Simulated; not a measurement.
**Field gradients at the nuclei in SiMo₃ under strain**

The cell is a COD entry, relaxed with PBE at fixed cell and then changed (z stretched by 3 %, ions relaxed).

```
Si Mo
1.0
     4.89300    0.00000    0.00000
     0.00000    4.89300    0.00000
     0.00000    0.00000    5.03979
Si Mo
2 6
Direct
  0.00000 0.00000 0.00000
  0.50000 0.50000 0.50000
  0.25029 0.00000 0.50000
  0.50000 0.75029 0.00000
  0.74971 0.00000 0.50000
  0.50000 0.24971 0.00000
  0.00000 0.50000 0.75000
  0.00000 0.50000 0.25000
```

Atom numbers follow the list; atoms alike are taken as one site, whose name carries the number of the first.

All values are calculated (DFT, PBE, plane waves and PAW, scalar-relativistic, 420 eV cutoff, Γ-centred 10×10×10 k-points, Fermi–Dirac smearing 0.05 eV), not measured.

V_zz is the principal component of the electric field gradient with the largest magnitude, η = (V_xx − V_yy)/V_zz and C_Q = eQV_zz/h.

95Mo: I = 5/2, Q = -22.00 mb. Quadrupole moments are those of Pyykkö's year-2017 table.

**Question.** What field gradients does the calculation give at each kind of site?

**Answer.** 

```
site  atoms (order as listed)                                first shell  V_zz (10²¹ V/m²)     η  C_Q (MHz)
  Si                     1, 2                       12 Mo at 2.73–2.80 Å              0.84  0.02          –
 Mo3               3, 4, 5, 6  10 Mo at 2.44–3.06 Å, 4 Si at 2.73–2.80 Å              3.23  0.77      -1.72
 Mo7                     7, 8       10 Mo at 2.52–3.01 Å, 4 Si at 2.75 Å              2.08  0.00      -1.11
```

An axis of threefold or higher order runs through Mo7, so V_zz lies along it and η is zero.

Si has no stable isotope with a ground-state quadrupole moment in the table, so no C_Q is given.

The run finds no gap above 0.1 eV (a metal, or nearly one), so the gradients can move by 10 % or more with the k-mesh. Without spin–orbit coupling (the program notes it for Mo) the gradients can shift by some per cent, and by up to a factor of two, as the program warns.

Time and hardware: the run behind this (8 atoms in its input) took 47 s of wall time on one thread of Intel Xeon 6975P-C (Granite Rapids), with a peak memory of 0.98 GiB. Launch command: `dft run input.yaml --threads 1 --pin off --max-ram 3072MiB --backend cpu --events-out ev --progress --plain --runs-dir out`. The host was shared with other jobs. The program was a development build.
